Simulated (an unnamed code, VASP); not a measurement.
One calculation of GaP, two programs

```
Ga P
1.0
     0.00000    2.69566    2.69566
     2.69566    0.00000    2.69566
     2.69566    2.69566    0.00000
Ga P
1 1
Cartesian
  0.0000 0.0000 0.0000
  1.3478 1.3478 1.3478
```

The cell was built by a generator and isn't the measured one.

Alike in both runs: functional LDA; k mesh 8 × 8 × 8; occupations gaussian, width 0.02 eV; no spin polarisation.

The unnamed code relaxed the structure, and its values are those at the end. VASP's run is a single point on that final structure, the one shown.

```csv
,VASP,unnamed code
version,VASP 6.6.1,unnamed code
potentials or method,"VASP PAW LDA potentials, release 64 (Ga_d, P)","scalar-relativistic, plane waves, PAW"
plane-wave cutoff (eV),520,420
valence electrons in the cell,18,18
```

VASP gave:

```
gap on the k mesh at the Fermi level (eV) : 1.43
least direct gap on the mesh (eV)         : 1.91
pressure (GPa)                            : 0.1
```

Estimate the unnamed code's values.

gap on the k mesh at the Fermi level (eV): 1.43; least direct gap on the mesh (eV): 1.88; pressure (GPa): 0.0.

A k mesh can miss the band edges. As with any semilocal functional, this LDA gap is likely too small.

How long it took:

|  | unnamed code | VASP |
| --- | --- | --- |
| wall time | 5.4 s | not given |
| run on | 4 threads | 1 core |
| processor | Intel Xeon at 2.7 GHz | Intel Xeon Platinum 8488C (Sapphire Rapids) |
| launch command | `dft run input.yaml --threads 4 --pin off --max-ram 8192MiB --backend cpu --events-out ev --progress --plain --runs-dir out` | `mpirun -np 1 vasp_std > vasp.out` |

Each time is that of a single run on a host shared with other jobs, which can slow it. The unnamed code's time covers its whole relaxation, of 5 steps. The unnamed code was a development build.
